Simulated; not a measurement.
## Calculated gradients around a point defect for WS2 with fluorine replacing S

Defect: fluorine replacing S, cell charge +1, 36 atoms; a supercell of WS2 (space group P6_3/mmc) built from an entry of the Crystallography Open Database (COD), with the ions relaxed around the defect (PBE).

```
CELL_PARAMETERS angstrom
6.36000 0.00000 0.00000
-4.77000 8.26188 0.00000
0.00000 0.00000 12.50000
ATOMIC_POSITIONS crystal
W 0.16680 0.22238 0.24966
W 0.16679 0.55560 0.24987
W 0.16679 0.88908 0.24996
W 0.66671 0.22228 0.24985
W 0.66664 0.55562 0.24982
W 0.66687 0.88912 0.24996
W 0.33357 0.11054 0.74961
W 0.33343 0.44466 0.75073
W 0.33342 0.77797 0.74633
W 0.83230 0.11078 0.74956
W 0.83158 0.44201 0.74978
W 0.83506 0.77997 0.74784
F 0.16699 0.22253 0.64836
S 0.16492 0.55133 0.62335
S 0.16709 0.89178 0.62188
S 0.66576 0.22138 0.62332
S 0.66347 0.55304 0.62405
S 0.67084 0.89209 0.62186
S 0.33342 0.11111 0.12436
S 0.33347 0.44466 0.12429
S 0.33349 0.77796 0.12456
S 0.83327 0.11113 0.12436
S 0.83343 0.44453 0.12437
S 0.83349 0.77800 0.12447
S 0.16600 0.22133 0.87392
S 0.17029 0.55729 0.87448
S 0.17017 0.88993 0.87377
S 0.66263 0.21697 0.87537
S 0.66571 0.55737 0.87469
S 0.66502 0.89019 0.87370
S 0.33326 0.11149 0.37530
S 0.33318 0.44420 0.37527
S 0.33344 0.77787 0.37538
S 0.83401 0.11153 0.37530
S 0.83336 0.44450 0.37528
S 0.83334 0.77781 0.37534
```

Atom numbers follow the list; atoms alike are taken as one site, whose name carries the number of the first.

The defect sits at fractional position (0.1670, 0.2225, 0.6484).

Level of theory: DFT, r2SCAN, plane waves and PAW, scalar-relativistic, 500 eV cutoff, Γ-centred 4×3×2 k-points, Fermi–Dirac smearing 0.01 eV, cell charge +1.

C_Q = eQV_zz/h, which is 24.18 MHz for Q = 1 b and V_zz = 10²¹ V/m²; η = (V_xx − V_yy)/V_zz.

Moments used: Q(33S) = -69.40 mb. A dash for C_Q marks nuclei without such a moment.

The last gradient column comes from a run on the pure host: its own cell of 6 atoms at the same lattice, r2SCAN, 12×12×3 k-points, ions relaxed with PBE. Small differences can come from the two k-meshes. The host run has forces up to 0.2 eV/Å, so its positions are off equilibrium and its gradients hang on them.

Q: What gradients do the nuclei at and around the defect feel?

A: The run is not spin-polarised.

```csv
site,atoms alike,distance (Å),V_zz (10²¹ V/m²),η,C_Q (MHz),V_zz (η) in the pure host
F,1,0.00,-3.93,0.03,–,S -4.63 (0.00)
W7,1,2.24,27.9,0.81,–,-17.44 (0.00)
W10,1,2.24,28.0,0.81,–,-17.44 (0.00)
W8,1,2.24,27.2,0.92,–,-17.44 (0.00)
S25,1,2.82,-4.93,0.03,8.27,-4.63 (0.00)
S14,1,3.16,-4.51,0.31,7.56,-4.63 (0.00)
S17,1,3.17,-4.72,0.25,7.92,-4.63 (0.00)
S18,1,3.17,-4.33,0.23,7.27,-4.63 (0.00)
S15,1,3.17,-4.35,0.25,7.30,-4.63 (0.00)
W4,1,5.91,-17.15,0.00,–,-17.44 (0.00)
S21,1,7.68,-4.45,0.01,7.47,-4.63 (0.00)
```

The nearest sites are listed, then the nearest (where missing) and the farthest of each element: 11 of 33 sites, with |V_zz| up to 18.11 on the others.

Against the pure host, among the host's own atoms, the gradient tensor moves most on W10 at 2.24 Å, by 28.8 along its most changed direction (V_zz from -17.44 to 28.0, now along another axis); on S21, the farthest listed (7.68 Å), it moves by 0.18. On W7, W10 and W8 the largest value lies along another axis than in the host, so the two V_zz can't be compared directly.

The impurity has 3 W at 2.24 Å.

The defect repeats with the cell of 36 atoms, so it feels its images. W4 and S21 lie about as near to a second image as to the first, so V_zz and η there (zeros too) aren't those beside a lone defect. The shape of the repeated cell lowers the symmetry of the defect's site from 3m to 1, so η and the spread among like neighbours partly reflect the cell. A uniform background compensates the cell's charge. Without spin–orbit coupling the gradients at and beside W can be off by some per cent, at some sites by far more. Where η is near 1 the sign of V_zz means little. At these positions the forces reach 0.3 eV/Å with r2SCAN.

Run times: of two timed runs behind this (inputs of 6 to 36 atoms), the shorter took 2.5 min of wall time and the longer 2.7 min, on 1 to 4 threads of Arm Neoverse N1 or Arm Neoverse V2. Launch command of the longer: `dft run input.yaml --threads 4 --pin off --max-ram 8192MiB --backend cpu --events-out ev --progress --plain --runs-dir out`. The machines were shared, so the times are rough. The program was a development build.
